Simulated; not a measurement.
Ba₂SO, ordered on the rocksalt lattice (R-3m) with 4 atoms a cell, relaxed with r2SCAN. It is trigonal, R-3m (No. 166); a = 4.206 Å, c = 20.849 Å in the conventional setting, 26.61 Å³ an atom. O has 6 Ba at 2.86 Å; S has 6 Ba at 3.13 Å; Ba has 3 O at 2.86 Å and 3 S at 3.13 Å.

The questions ask for values computed with a PAW code on this geometry. Note: simulated data, non-magnetic, for a generated structure that need not be the stable one.

Given (8×8×8 mesh): PBE gives an indirect gap of 2.09 eV, from Γ to F; the least direct gap is 2.17 eV at F.

(1) What does PBE+SOC give for the gap (8×8×8 mesh)?

(2) What does r2SCAN give for the gap (8×8×8 mesh)?

(3) What do these levels agree on?

Answers

(1) With PBE+SOC the valence top lies at Γ and the conduction bottom at F, 2.05 eV higher; the smallest vertical gap, at F, is 2.14 eV. The gap differs by -0.04 eV from PBE's.

(2) r2SCAN gives an indirect gap of 2.43 eV, from Γ to F; the least direct gap is 2.51 eV at F. The gap differs by +0.34 eV from PBE's.

(3) For gaps to 0.1 eV, spin-orbit coupling (up to 0.04 eV here) can be left out. All these functionals give a gap of the same kind, indirect.

Only the levels marked +SOC include spin-orbit coupling.

Cost: 6 timed runs behind this (inputs of 4 atoms) took 17 s to 10 min of wall time each (median 60 s), on 2 threads of Intel Xeon at 2.5 GHz (Skylake/Cascade Lake). Among them: PBE band structure, 17 s; r2SCAN single point, 30 s; PBE relaxation, 36 s; r2SCAN relaxation, 84 s. This isn't a like-for-like benchmark. The hosts were shared with other jobs. The program was a development build.
